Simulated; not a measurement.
This input for HfN in the PbO-type structure was spoiled on purpose:

```yaml
crystal:
  lattice:
    - [3.8567057347, 0.0, 0.0]
    - [0.0, 3.8567057347, 0.0]
    - [0.0, 0.0, 4.8184718836]
  atoms:
    - { symbol: Hf, position: [0.5, 0.0, 0.1768716561] }
    - { symbol: Hf, position: [0.0, 0.5, 0.8231283439] }
    - { symbol: "N", position: [0.0, 0.0, 0.0] }
    - { symbol: "N", position: [0.5, 0.5, 0.0] }
basis:
  ecutwfc: 420
  ecutrho_ratio: 4
kpoints:
  mp_grid: { grid: [10, 10, 8] }
hamiltonian:
  xc: pbe
scf:
  max_iter: 60
output:
  forces: true
  stress: true
```

Launched as:
```sh
dft run input.yaml --threads 2 --pin off --max-ram 2662MiB --backend cpu --events-out ev --progress --plain --runs-dir out
```

Task: What is wrong with it?

Result: No occupation method. Against the sound input: scf.occupations: {"method": "gaussian", "width": 0.05} → null (the cap on iterations is only a precaution).

What the program printed:

```
Error: YAML parse error: `scf.occupations.method` is required: fixed only where the cell keeps a band gap throughout the run, explicit beside scf.occupations.values (under evaluate: without them), else a smearing such as fermi_dirac (scf.occupations.width is optional; its entry in the input reference gives the default)
```

The input was refused before any iteration. Cost: 0.02 s on 2 threads of Arm Neoverse V2 (shared host), peak memory 0.022 GiB. The run before the change (PBE, 420 eV, 10×10×8 mesh) gave:

```tsv
run	P (GPa)	gap on the mesh (eV)	cell moment (μB)	largest force component (eV/Å)
sound	0.0	metal	–	0.001
```

This is a trial structure; measured cells of the compound in the Crystallography Open Database are in space group Fm-3m (rock salt).
